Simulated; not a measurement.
Cl in wurtzite AlN: two kinds of site compared

Calculated with an electronic-structure code (density functional theory, PAW, plane waves); no spin–orbit coupling unless a column names it. Supercells of about 97 atoms, the single k point (¼, ¼, ¼) without its symmetry partners; each charge state relaxed with PBEsol, HSE06 on those atoms; monopole and alignment terms included (assumed dielectric constant 8.5). The valence top and gap of the host come from its small cell on a dense mesh, with the band extrema sought between the mesh points, lined up by the mean potential; the HSE06 gap is 5.54 eV. E₀ is the formation energy against the elements with the Fermi level at the valence top. One formula unit forms from the elements with ΔH = -3.03 eV.

```tsv
site	change in Al atoms	change in N atoms	charge q	E₀ (eV)	moment (μB)	nearest atoms at the end (Å)
Cl started in the widest void	0	0	0	7.23	1.0	N 2.08, Al 2.11, Al 2.37, Al 2.37
Cl started in the widest void	0	0	−1	10.05	0 (no spin)	Al 2.08, N 2.32, Al 2.36, Al 2.36
Cl started on a N site	0	-1	+2	-2.07	0 (no spin)	Al 2.28, Al 2.28, Al 2.30, Al 2.43
Cl started on a N site	0	-1	+1	2.56	1.0	Al 2.29, Al 2.29, Al 2.41, Al 2.42
Cl started on a N site	0	-1	0	7.93	0 (no spin)	Al 2.27, Al 2.27, Al 2.40, Al 2.52
```

With Δμ(Al) + Δμ(N) = ΔH, both Δμ ≤ 0, a state costs E = E₀ − ΣΔn·Δμ + q·E_F. The potential of Cl shifts all rows alike, so it doesn't bear on the site.

Q: At the Al-rich limit (Δμ(Al) = 0.00, Δμ(N) = -3.03 eV) with the Fermi level at 0.85 of the gap (4.71 eV), which site wins among these states?

A: Cl started on a N site, q = +1: 4.24 eV; Cl started in the widest void, q = −1: 5.34 eV. The first lies 1.10 eV below the second.

Q: At the N-rich limit (Δμ(Al) = -3.03, Δμ(N) = 0.00 eV) with the Fermi level at 0.85 of the gap (4.71 eV), which site wins among these states?

A: Cl started in the widest void, q = −1: 5.34 eV; Cl started on a N site, q = +1: 7.27 eV. The first lies 1.93 eV below the second.

States whose charge sits in a host band, or whose spin is in doubt, are left out. One k point without its symmetry partners, a small cell and PBEsol atoms leave errors of several tenths of an eV. Sites or charges missing from the table could lie lower, so a margin could be narrower or wider.

The preferred site reverses with the nitrogen supply because only substitution expels a N atom. Nitrogen-poor conditions make that exchange cheap, while the cost of the void site doesn't depend on the host's chemical potentials. The Fermi level matters as well: Cl brings two more valence electrons than N and acts as a donor on its site, whereas in the void it can take up an electron and become an acceptor. The void site therefore wins under N-rich conditions only when the Fermi level is high; lower in the gap, the positive substitutional states take over.

In the void, the added electron lengthens the closest Cl–N contact from 2.08 to 2.32 Å and leaves a short Al–Cl bond of 2.08 Å. This suggests filling of a Cl–N antibonding orbital and a shift towards chloride character. On the N site, the first electron captured by the +2 state occupies a level high in the gap but clearly below the conduction band, so these states don't support shallow double donation. At the chosen Fermi level, +1 and +2 are nearly degenerate, leaving the substitutional charge unsettled.

Timing: 9 of the runs behind this (HSE06 single point) took 2.8 s to 5.6 min of wall time each (median 32 s), on 4 to 8 threads of AMD EPYC 7R13 or Arm Neoverse V2 (where recorded), plus one NVIDIA GB300 or H100 GPU for 7 of the runs. Some machines were shared, and the program was a development build.
